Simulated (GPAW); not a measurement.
The system is TaN.

```xyz
2
Lattice="0.0000 2.4911 2.4911 2.4911 0.0000 2.4911 2.4911 2.4911 0.0000" Properties=species:S:1:pos:R:3 pbc="T T T"
Ta    0.0000    0.0000    0.0000
N     1.2456    1.2456    1.2456
```

The cell comes from a database or a generator and needn't be the stable form of this composition.

Base run:

```yaml
Program: GPAW 26.7.0
Functional: PBEsol
Potentials_or_basis: PAW data sets generated in the run's folder for this functional
Cutoff: 800 eV
Basis: pw
k_mesh: 7 × 7 × 7
Occupations: gaussian, width 0.05 eV
Spin: collinear spin, ferromagnetic start
Starting_moments: "[0.5, 0.0] μB"
```

Its results: band gap on the k mesh none (metal or under the smearing width); pressure -30.9 GPa; net moment 0.00 μB per cell.

Problem. The run is repeated on the same cell with these changes: hubbard terms from none to Ta d U = 4 eV. What comes out?

Solution. Band gap on the k mesh none (metal or under the smearing width); pressure -25.2 GPa; net moment 0.30 μB per cell; site moments Ta +0.28; N -0.02 μB.

Caveats: the pressure on the cell as given is tens of GPa (some runs).

Wall time of the runs with 2 atoms in the input: PBEsol single point, 37 s; PBEsol+U single point, 38 s. They ran on one thread of Arm Neoverse V1. This isn't a like-for-like benchmark. The hosts were shared with other jobs.
